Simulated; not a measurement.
**Bi started on an O site in wurtzite ZnO, 96 atoms, charge 0**

All numbers come from an electronic-structure code (PAW, plane waves, no spin–orbit coupling) at the single k point (¼, ¼, ¼) without its symmetry partners. The atoms were relaxed with PBEsol in a fixed cell; other functionals are single points on those atoms unless said otherwise. The valence top and gap of the host come from its small cell on a dense mesh, with the band extrema sought between the mesh points, lined up by the mean potential, PBEsol gap 0.70 eV, HSE06 gap 2.53 eV.

Cell: a = 9.690 Å, b = 11.189 Å, c = 10.429 Å, α = 90.00°, β = 90.00°, γ = 90.00°.

Nearest atoms after relaxation, from the placed atom (for vacancies from the middle of the vacant sites): Zn at 2.52 Å, Zn at 2.54 Å, Zn at 2.57 Å, Zn at 2.58 Å, O at 3.19 Å, O at 3.24 Å, O at 3.25 Å, O at 3.26 Å.

Chemical potentials μ are those of reference phases of the elements at zero temperature by the same functional (the usual solids, diamond for C, grey Sn, and the molecules H2, N2, O2, F2, Cl2, Br2 and S8).

| functional | E(defect) − E(host) − Σ nμ + q·E_VBM (eV) | monopole (eV) | alignment (eV) | formation energy at E_F = VBM (eV) | moment (μB) | wall time, shared host |
| --- | --- | --- | --- | --- | --- | --- |
| PBEsol | 7.19 | 0.00 | 0.00 | 7.19 | 1.0 | 14 s on NVIDIA GB200 (relaxation) |
| HSE06 | 8.12 | 0.00 | 0.00 | 8.12 | 1.0 | 80 s on NVIDIA GB200 |

HSE06 one-electron levels near the gap (the ten most localised at most), from the host's valence top:

```
level (eV)  spin  filling  atoms sharing it  element of the atom with most weight
     -0.27    up     1.00              64.2                                spread
     -0.26  down     1.00              62.8                                spread
     -0.22  down     1.00              66.0                                spread
      0.04    up     1.00              63.1                                spread
      0.05  down     1.00              64.2                                spread
      1.62    up     1.00               5.6                                    Bi
      1.74    up     1.00               6.5                                    Bi
      1.79    up     1.00               5.8                                    Bi
      1.93  down     1.00               6.7                                    Bi
      1.96  down     1.00               5.8                                    Bi
```

The charge may sit partly in a band of the host, at the cell's one k point and not at the band edge; then the formation energy is too high and the charge correction doesn't apply as it stands.

PBEsol tends to spread a hole over several anions where a hybrid would trap it on one, and single points on PBEsol atoms lack that distortion.

All elements are taken at their own reference at once; growth conditions shift these energies, within the limits that competing phases set.

One k point and a cell of this size can leave errors of several tenths of an eV in such numbers.

Bismuth stays on the anion site as a strongly oversized substituent. Its four nearest Zn atoms lie at 2.52 to 2.58 Å, far beyond a normal Zn–O bond, so the surrounding lattice has been pushed outward. This strain, together with the loss of strong, polar Zn–O bonds in exchange for weaker Zn–Bi ones, probably accounts for most of the large formation energy with both functionals.

The five filled Bi-centred levels, three spin-up and two spin-down, fit a 6p shell one electron short of Bi³⁻, in line with the moment of 1.0 μB. They lie in the upper half of the HSE06 gap because Bi 6p electrons are much less tightly bound than the O 2p electrons forming the valence top. This suggests a deep centre that could trap holes rather than a source of mobile ones, although one-electron levels are not charge-transition energies. Spin–orbit coupling, strong in Bi 6p, could rearrange these closely spaced levels and mix their spin character.
